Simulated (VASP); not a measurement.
TlSbSe2 (strained I-III-VI2 or I-V-VI2 ordering on rocksalt lattice): a PBE single-point calculation in VASP

INCAR

```
ISMEAR = -1
LASPH = .TRUE.
NELM = 120
ENCUT = 520
LREAL = .FALSE.
ISIF = 2
GGA = PE
SIGMA = 0.02
LWAVE = .FALSE.
PREC = Accurate
NBANDS = 23
IBRION = -1
LCHARG = .FALSE.
NSW = 0
EDIFF = 1E-7
```

KPOINTS

```
KPOINTS created by Atomic Simulation Environment
0
Gamma
8 8 8
0 0 0
```

KPOINTS_OPT

```
special points
10
Reciprocal
0.0000000000 0.0000000000 0.0000000000 1
0.5000000000 0.5000000000 0.5000000000 1
0.8163140650 0.1836859350 0.5000000000 1
0.5000000000 -0.1836859350 0.1836859350 1
0.5000000000 0.0000000000 0.0000000000 1
0.3418429675 -0.3418429675 0.0000000000 1
0.6581570325 0.0000000000 0.3418429675 1
0.5000000000 0.0000000000 0.5000000000 1
-0.0084640000 0.0027670000 0.0048830000 1
0.0000000000 0.5000000000 0.5000000000 1
```

POSCAR

```
Tl Sb Se
 1.0000000000000000
     2.0328158986262745    1.1736468062848304    7.7998510578999998
    -2.0328158986262745    1.1736468062848304    7.7998510578999998
     0.0000000000000000   -2.3472936125696608    7.7998510578999998
 Tl  Sb  Se
   1   1   2
Cartesian
  2.0328158986262745  1.1736468062848304  7.7998510578999998
  0.0000000000000000  0.0000000000000000 11.6997765868499997
  0.0000000000000000  0.0000000000000000  5.5575996948751349
 -0.0000000000000000 -0.0000000000000001 17.8419534788248662
```

VASP ran with the recommended PBE PAW datasets (30 valence electrons in the cell).

Command

```
mpirun -np 1 vasp_std
```

OSZICAR

```
N       E                     dE             d eps       ncg     rms          rms(c)
DAV:   1     0.151004909155E+03    0.15100E+03   -0.12925E+04  3030   0.111E+03
DAV:   2    -0.571964501780E+01   -0.15672E+03   -0.14817E+03  3697   0.221E+02
DAV:   3    -0.150834580605E+02   -0.93638E+01   -0.92269E+01  3642   0.499E+01
DAV:   4    -0.151908342616E+02   -0.10738E+00   -0.10733E+00  3151   0.594E+00
DAV:   5    -0.151919644366E+02   -0.11302E-02   -0.11301E-02  3585   0.678E-01    0.501E+00
DAV:   6    -0.147261268252E+02    0.46584E+00   -0.79538E-01  3110   0.404E+00    0.323E+00
DAV:   7    -0.147230306519E+02    0.30962E-02   -0.22602E-01  3445   0.197E+00    0.144E+00
DAV:   8    -0.147246537491E+02   -0.16231E-02   -0.12300E-02  3320   0.581E-01    0.463E-01
DAV:   9    -0.147254319728E+02   -0.77822E-03   -0.17638E-03  3375   0.256E-01    0.826E-02
DAV:  10    -0.147255386997E+02   -0.10673E-03   -0.14649E-04  3368   0.593E-02    0.341E-02
DAV:  11    -0.147255931820E+02   -0.54482E-04   -0.68121E-05  3263   0.459E-02    0.714E-03
DAV:  12    -0.147255935407E+02   -0.35872E-06   -0.44106E-06  3641   0.122E-02    0.469E-03
DAV:  13    -0.147255938502E+02   -0.30945E-06   -0.10494E-06  3214   0.476E-03    0.159E-03
DAV:  14    -0.147255939456E+02   -0.95430E-07   -0.25168E-07  3021   0.267E-03
   1 F= -.14725594E+02 E0= -.14725421E+02  d E =-.346613E-03
       N       E                     dE             ncg
DAV:   1     0.399540862542E+04   -0.59963E+04      460
DAV:   2     0.244176584502E+04   -0.15536E+04      582
DAV:   3     0.235856376154E+04   -0.83202E+02      572
DAV:   4     0.235771887963E+04   -0.84488E+00      488
DAV:   5     0.235770864363E+04   -0.10236E-01      566
DAV:   6     0.235770840738E+04   -0.23625E-03      516
DAV:   7     0.235770839976E+04   -0.76259E-05      573
DAV:   8     0.235770839947E+04   -0.28929E-06      461
DAV:   9     0.235770839946E+04   -0.12262E-07      413
```

From OUTCAR

```
k-points           NKPTS =     65   k-points in BZ     NKDIM =     65   number of bands    NBANDS=     23

   NELECT =      30.0000    total number of electrons

   dimension x,y,z NGX =    64 NGY =   64 NGZ =   64
   dimension x,y,z NGXF=   128 NGYF=  128 NGZF=  128

  energy-cutoff  :      520.00
  volume of cell :      111.65
      direct lattice vectors                 reciprocal lattice vectors
     2.032815899  1.173646806  7.799851058     0.245964231  0.142007515  0.042735859
    -2.032815899  1.173646806  7.799851058    -0.245964231  0.142007515  0.042735859
     0.000000000 -2.347293613  7.799851058     0.000000000 -0.284015030  0.042735859

 k-points in reciprocal lattice and weights: KPOINTS created by Atomic Simulation Env
   0.00000000  0.00000000  0.00000000       0.002
   0.12500000 -0.00000000  0.00000000       0.012
   0.25000000 -0.00000000  0.00000000       0.012
   0.37500000 -0.00000000  0.00000000       0.012
   0.50000000 -0.00000000  0.00000000       0.006
   0.12500000  0.12500000  0.00000000       0.012
   0.25000000  0.12500000  0.00000000       0.023
   0.37500000  0.12500000  0.00000000       0.023
   ...

 E-fermi :   5.0431

 k-point     1 :       0.0000    0.0000    0.0000
  band No.  band energies     occupation
      1      -9.0986      2.00000
      2      -7.8668      2.00000
      3      -6.1229      2.00000
      4      -6.1229      2.00000
      5      -6.0662      2.00000
      6      -6.0062      2.00000
      7      -6.0062      2.00000
      8      -3.6737      2.00000
      9      -0.5080      2.00000
     10       2.3517      2.00000
     11       3.0300      2.00000
     12       3.0300      2.00000
     13       3.6250      2.00000
     14       3.6250      2.00000
     15       5.3749      0.00000
     16       5.4060      0.00000
     17       6.6494      0.00000
     18       6.6494      0.00000
     19      10.1247      0.00000
     20      10.9419      0.00000
     21      10.9419      0.00000
     22      10.9845      0.00000
     23      11.6970      0.00000

 k-point     2 :       0.1250   -0.0000    0.0000
  band No.  band energies     occupation
      1      -8.9694      2.00000
      2      -7.8194      2.00000
      3      -6.1233      2.00000
      4      -6.1044      2.00000
      5      -6.0529      2.00000
      6      -6.0095      2.00000
      7      -6.0015      2.00000
      8      -3.6191      2.00000
      9      -0.7683      2.00000
     10       2.2284      2.00000
     11       2.4571      2.00000
     12       2.7009      2.00000
     13       3.3569      2.00000
     14       3.6142      2.00000
     15       4.8465      1.99989
     16       6.2555      0.00000
     17       6.9534      0.00000
     18       7.3877      0.00000
     19       9.3143      0.00000
     20       9.9869      0.00000
     21      10.4854      0.00000
     22      10.7589      0.00000
     23      11.4975      0.00000

 k-point     3 :       0.2500   -0.0000    0.0000
  band No.  band energies     occupation
      1      -8.6105      2.00000
      2      -7.7015      2.00000
      3      -6.1323      2.00000
      4      -6.0603      2.00000
      5      -6.0202      2.00000
      6      -6.0165      2.00000
      7      -5.9892      2.00000
      8      -3.6400      2.00000
      9      -1.0661      2.00000
     10       0.8277      2.00000
     11       2.1645      2.00000
     12       2.2886      2.00000
     13       3.4457      2.00000
     14       3.5102      2.00000
     15       4.2833      2.00000
     16       6.5893      0.00000
     17       7.1287      0.00000
     18       7.5085      0.00000
     19       9.2299      0.00000
     20       9.8841      0.00000
     21       9.9515      0.00000
     22      10.0179      0.00000
     23      12.0263      0.00000

 k-point     4 :       0.3750   -0.0000    0.0000
  band No.  band energies     occupation
      1      -8.1345      2.00000
      2      -7.5976      2.00000
      3      -6.1446      2.00000
      4      -6.0328      2.00000
      5      -6.0084      2.00000
      6      -6.0061      2.00000
      7      -5.9550      2.00000
      8      -4.0136      2.00000
      9      -0.9021      2.00000
     10       0.0458      2.00000
     11       1.7699      2.00000
     12       2.1522      2.00000
     13       2.9687      2.00000
     14       3.2435      2.00000
     15       3.3956      2.00000
     16       6.6658      0.00000
     17       7.3836      0.00000
     18       7.8366      0.00000
     19       8.8826      0.00000
     20       9.4355      0.00000
     21       9.6008      0.00000
     22      10.3717      0.00000
     23      11.6704      0.00000

 k-point     5 :       0.5000   -0.0000    0.0000
  band No.  band energies     occupation
      1      -7.8378      2.00000
      2      -7.6066      2.00000
      3      -6.1495      2.00000
      4      -6.0339      2.00000
      5      -6.0122      2.00000
      6      -5.9890      2.00000
      7      -5.9275      2.00000
      8      -4.2882      2.00000
      9      -0.9199      2.00000
     10       0.2765      2.00000
     11       1.6293      2.00000
     12       1.9087      2.00000
     13       2.3731      2.00000
     14       3.0624      2.00000
     15       3.1593      2.00000
     16       7.3077      0.00000
     17       7.3127      0.00000
     18       7.9171      0.00000
     19       8.7187      0.00000
     20       9.2539      0.00000
     21       9.4711      0.00000
     22      10.0727      0.00000
     23      11.4109      0.00000

 k-point     6 :       0.1250    0.1250    0.0000
  band No.  band energies     occupation
      1      -8.9661      2.00000
      2      -7.8272      2.00000
      3      -6.1232      2.00000
      4      -6.1045      2.00000
      5      -6.0526      2.00000
      6      -6.0095      2.00000
      7      -6.0006      2.00000
      8      -3.5985      2.00000
      9      -0.8223      2.00000
     10       2.3525      2.00000
     11       2.5552      2.00000
     12       2.7111      2.00000
     13       3.1607      2.00000
     14       3.5885      2.00000
     15       4.7200      2.00000
     16       6.4408      0.00000
     17       7.0346      0.00000
     18       7.4200      0.00000
     19       9.3833      0.00000
     20       9.7102      0.00000
     21      10.3007      0.00000
     22      10.9469      0.00000
     23      11.5022      0.00000

 k-point     7 :       0.2500    0.1250    0.0000
  band No.  band energies     occupation
      1      -8.7190      2.00000
      2      -7.7467      2.00000
      3      -6.1199      2.00000
      4      -6.0863      2.00000
      5      -6.0248      2.00000
      6      -6.0172      2.00000
      7      -5.9912      2.00000
      8      -3.5735      2.00000
      9      -1.0802      2.00000
     10       1.3799      2.00000
     11       1.9662      2.00000
     12       2.4384      2.00000
     13       3.0539      2.00000
     14       3.9542      2.00000
     15       4.6254      2.00000
     16       6.5177      0.00000
     17       7.0620      0.00000
     18       7.7376      0.00000
     19       8.9254      0.00000
     20       9.4777      0.00000
     21      10.0135      0.00000
     22      10.9154      0.00000
     23      11.1342      0.00000

 k-point     8 :       0.3750    0.1250    0.0000
  band No.  band energies     occupation
      1      -8.2981      2.00000
      2      -7.6178      2.00000
      3      -6.1252      2.00000
      4      -6.0560      2.00000
      5      -6.0263      2.00000
      6      -5.9897      2.00000
      7      -5.9808      2.00000
      8      -3.8306      2.00000
      9      -0.9781      2.00000
     10       0.3849      2.00000
     11       1.4728      2.00000
     12       1.8306      2.00000
     13       3.0146      2.00000
     14       3.7435      2.00000
     15       4.3792      2.00000
     16       6.5279      0.00000
     17       6.7784      0.00000
     18       7.6995      0.00000
     19       8.9169      0.00000
     20       9.3710      0.00000
     21      10.1969      0.00000
     22      10.7081      0.00000
     23      11.8248      0.00000

 ...

  Total        2.1391507      2.1391507      0.6810075     -0.0000000     -0.0000000      0.0000000
  in kB       30.6957990     30.6957990      9.7721351     -0.0000000     -0.0000000      0.0000000
  external PRESSURE =      23.7212443 kB  Pullay stress =       0.0000000 kB

 POSITION                                       TOTAL-FORCE (eV/Angst)
 -----------------------------------------------------------------------------------
      0.00000      0.00000      0.00000         0.000000      0.000000      0.000000
      0.00000      0.00000     11.69978         0.000000     -0.000000      0.000000
      0.00000      0.00000      5.55760         0.000000     -0.000000      0.055293
      0.00000      0.00000     17.84195         0.000000      0.000000     -0.055293
 -----------------------------------------------------------------------------------
    total drift:                                0.000000      0.000000      0.000000

  FREE ENERGIE OF THE ION-ELECTRON SYSTEM (eV)
  ---------------------------------------------------
  free  energy   TOTEN  =       -14.7255939456 eV

  energy  without entropy=      -14.7252473322  energy(sigma->0) =      -14.72542064
```

| Item | Value |
| --- | --- |
| gap between bands v and c | -0.38 eV (bands overlap: a metal) |
| least direct gap | 0.00 eV |
| pressure | 2.4 GPa |
| largest force | 0.06 eV/Å |

Band v is the last that the valence electrons fill when counted band by band, and c is the next.

The run took about 9.7 min on one core of a shared host (Intel Xeon Platinum 8488C) and held 0.65 GiB at most.
